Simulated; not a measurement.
The guess for CdS2 was proposed by analogy with related compounds (I4/mcm, No. 140). Its size is a guess.

```cif
data_structure
_symmetry_space_group_name_H-M 'P 1'
_symmetry_Int_Tables_number 1
_cell_length_a 5.6561
_cell_length_b 5.6561
_cell_length_c 5.6561
_cell_angle_alpha 115.336
_cell_angle_beta 115.336
_cell_angle_gamma 98.288
_cell_volume 135.43
loop_
_atom_site_label
_atom_site_type_symbol
_atom_site_fract_x
_atom_site_fract_y
_atom_site_fract_z
_atom_site_occupancy
Cd1 Cd 0.75000 0.75000 0.00000 1
Cd2 Cd 0.25000 0.25000 0.00000 1
S1 S 0.62150 0.12150 0.74300 1
S2 S 0.37850 0.87850 0.25700 1
S3 S 0.12150 0.37850 0.50000 1
S4 S 0.87850 0.62150 0.50000 1
```

Theory: DFT PBE, scalar-relativistic, plane waves, PAW. Cutoff 420 eV, Gaussian smearing, Γ-centred meshes. Cell and atoms relax first on a coarse mesh, the cell is then made exact in the group found at 0.06 to 0.08 Å, and last on a converged mesh; the steps can't lower the symmetry of their start. No spin polarisation.

A guess keeps its type if space group and coordination stay and the shape of the cell changes little (axis ratios within about 15 %, angles within 6°); the volume may change.

Question: Will the relaxed cell still be of the starting type?

Answer: It keeps its type. The symmetry stays I4/mcm (No. 140). The volume per atom shrinks by 11.8 %, from 22.6 to 19.9 Å³. The shortest distance goes from 2.08 Å (S–S) to 2.07 Å (S–S). The ratio c/a of the conventional cell changes by a factor of 0.98. Counting neighbours within 15 % of an atom's shortest distance, the start has Cd 8, S 1 and the end Cd 8, S 1.

The zero of energy is the elements' standard structures at the same level; no fitted shifts are applied.

Question: At what energy does it end?

Answer: −0.19 eV/atom.

The last run used an 8×8×8 mesh for its 6-atom cell and Gaussian smearing of 0.10 eV. The reference form of S is held partly by dispersion forces, which this level lacks. Symmetry constrained the relaxation, so the result can be a saddle point. Another cell of the same search, in Pa-3, lies 155 meV/atom lower, so this cell isn't the stable form at this level.

Timing: 3 of the runs behind this (PBE cell relaxation; inputs of 6 to 12 atoms) took 29 s to 2.2 min of wall time each, on one thread of Intel Xeon at 2.5 GHz (Skylake/Cascade Lake). Launch command: `dft run input.yaml --threads 1 --pin off --max-ram 2560MiB --backend cpu --events-out ev --progress --plain --runs-dir out`. The hosts were shared, so the times are rough. The program was a development build.
